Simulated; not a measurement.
A plane-wave DFT run (scalar-relativistic PAW potentials unless the input names others): input and command.

```yaml
crystal:
  lattice:
    - [0.0, 2.8488449433, 2.8488449433]
    - [2.8488449433, 0.0, 2.8488449433]
    - [2.8488449433, 2.8488449433, 0.0]
  atoms:
    - { symbol: Mo, position: [0.0, 0.0, 0.0] }
    - { symbol: Pt, position: [0.25, 0.25, 0.25] }
basis:
  ecutwfc: 420
kpoints:
  mp_grid: { grid: [16, 16, 16] }
hamiltonian:
  xc: pbe
scf:
  max_iter: 100
output:
  forces: true
  eigenvalues: true
  stress: true
```

```bash
dft run input.yaml --threads 1 --pin off --max-ram 2560MiB --backend cpu --events-out ev --progress --plain --runs-dir out
```

Q: Will this input run?

A: The program refuses it, because of no occupation method (scf.occupations: {"method": "gaussian", "width": 0.1} → not typed). With the sound run's settings it is accepted.

Abridged log:
```
Error: YAML parse error: `scf.occupations.method` is required: fixed only where the cell keeps a band gap throughout the run, explicit beside scf.occupations.values (under evaluate: without them), else a smearing such as fermi_dirac (scf.occupations.width is optional; its entry in the input reference gives the default)
```